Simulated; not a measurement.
Computed with an electronic-structure code, DFT PBE, scalar-relativistic, plane waves, PAW. Settings: cutoff 420 eV, Γ-centred meshes spaced at most about 0.3 Å⁻¹, and about 0.25 Å⁻¹ or finer for metals (2π included), Gaussian smearing. No spin polarisation.

All energies are static (0 K, no zero-point motion).

Two relaxed structures of InSbSeS2:

A.

```
In Sb Se S
1.0
     4.82829    0.00000    0.00000
     0.00000    4.82829    0.00000
     0.00000    0.00000    6.09939
In Sb Se S
1 1 1 2
Direct
  0.50000 0.50000 0.50000
  0.50000 0.50000 0.00000
  0.00000 0.00000 0.00000
  0.50000 0.00000 0.50000
  0.00000 0.50000 0.50000
```

B.

```
In Sb Se S
1.0
     3.87209    0.00000    0.00000
    -1.93605    3.35333    0.00000
     0.00000    0.00000   10.18830
In Sb Se S
1 1 1 2
Direct
  0.33333 0.66667 0.98812
  0.66667 0.33333 0.62344
  0.00000 0.00000 0.45864
  0.66667 0.33333 0.11081
  0.00000 0.00000 0.81899
```

**Question.** Which form is favoured at zero pressure, and by what margin per atom?

**Answer.** B is lower, by 0.97 eV/atom. A has space group P4/mmm (No. 123), 28.4 Å³/atom and no gap on its mesh; B has space group P3m1 (No. 156), 26.5 Å³/atom and a gap of 0.43 eV. The shortest distance is 2.41 Å (In–S) in A and 2.56 Å (In–S) in B. In A, around In lie 4 S at 2.41 Å and 2 Sb at 3.05 Å; Sb is surrounded by 2 In at 3.05 Å, 4 Se at 3.41 Å and 8 S at 3.89 Å; Se has 4 Sb at 3.41 Å and 8 S at 3.89 Å; S is surrounded by 2 In at 2.41 Å, 4 S at 3.41 Å, 4 Sb at 3.89 Å and 4 Se at 3.89 Å. In B, around In lie 3 S at 2.56 Å and 3 S at 2.82 Å; Sb is surrounded by 3 Se at 2.80 Å and 3 S at 2.99 Å; Se is surrounded by 3 Sb at 2.80 Å; S on its first site is surrounded by 3 In at 2.56 Å; 1 more site not described. Both come from invented guesses.

No dispersion correction is applied, so the spacing and binding between layers, chains or molecules are poorly described (P3m1), and this can change margins and order among such cells. These runs have no spin–orbit coupling, which can matter for Sb. Kohn–Sham gaps at this level usually fall short of measured ones. The missing spin–orbit coupling can work the other way here. Cells relaxed within their symmetry can be saddle points.
